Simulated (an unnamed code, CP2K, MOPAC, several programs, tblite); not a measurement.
Energy against volume for RbH built on the rocksalt prototype, at fixed shape and fractional coordinates, computed by several methods (PBE and r2SCAN, where shown, with plane waves in the unnamed code); the cell shown is that of r2SCAN. Space group Fm-3m (No. 225), cubic; a = 6.004 Å in the conventional setting, 27.06 Å³ an atom. Around Rb lie 6 H at 3.00 Å; around H lie 6 Rb at 3.00 Å. Spin-unpolarised throughout; all numbers are computed. Energies count from each curve's lowest point; fits are third-order Birch-Murnaghan.

```cif
data_structure
_symmetry_space_group_name_H-M 'Fm-3m'
_symmetry_Int_Tables_number 225
_cell_length_a 6.0042
_cell_length_b 6.0042
_cell_length_c 6.0042
_cell_angle_alpha 90.000
_cell_angle_beta 90.000
_cell_angle_gamma 90.000
_cell_volume 216.46
loop_
_atom_site_label
_atom_site_type_symbol
_atom_site_symmetry_multiplicity
_atom_site_Wyckoff_symbol
_atom_site_fract_x
_atom_site_fract_y
_atom_site_fract_z
_atom_site_occupancy
Rb1 Rb 4 a 0.00000 0.00000 0.00000 1
H1 H 4 b 0.50000 0.00000 0.00000 1
```

PBE/DZVP (CP2K), on the shape of the cell shown:
```tsv
V (Å³/atom)	E (meV/atom)
23.810	10.33
25.434	0.00
27.057	0.43
28.681	9.03
30.304	23.81
```
V₀ = 26.15 Å³ an atom and B₀ = 15 GPa.

PM7 (MOPAC), on the shape of the cell shown, as a cluster of 64 atoms at the zone centre:
```csv
V (Å³/atom),E (meV/atom)
23.810,499.51
25.434,284.98
27.057,135.22
28.681,43.40
30.304,0.00
```
The lowest point is an end point, so the minimum isn't bracketed.

GFN2-xTB (tblite), on the shape of the cell shown, as a cluster of 64 atoms at the zone centre:
```tsv
V (Å³/atom)	E (meV/atom)
23.810	337.06
25.434	239.12
27.057	146.96
28.681	68.08
30.304	0.00
```
The lowest point is an end point, so the minimum isn't bracketed.

light PBE (260 eV, its own mesh), on the shape of the cell shown:
```csv
V (Å³/atom),E (meV/atom)
24.893,12.79
25.975,5.58
27.057,0.55
28.140,0.00
29.222,2.31
30.304,6.98
```
The fit gives a pressure derivative B′ of 0.6, outside the usual 2 to 7: a trait of the method or a rough curve, so no modulus is quoted.

Q: r2SCAN, on the shape of its own relaxed cell, gives
```tsv
V (Å³/atom)	E (meV/atom)
25.434	4.08
26.246	0.98
27.057	0.00
27.869	0.87
28.681	3.32
```
What equilibrium volume and bulk modulus follow?

A: V₀ = 27.06 Å³ an atom and B₀ = 12 GPa.

Wall-clock times, where recorded: PBE single point in the unnamed code (6 runs, 2 atoms), 0.27 to 0.34 s each on 2 threads; r2SCAN single point in the unnamed code (5 runs, 2 atoms), 1.2 to 1.3 s each on 2 threads. They ran on Arm Neoverse V1. Each time covers all that its run computed. The hosts were shared, and the unnamed code was a development build.
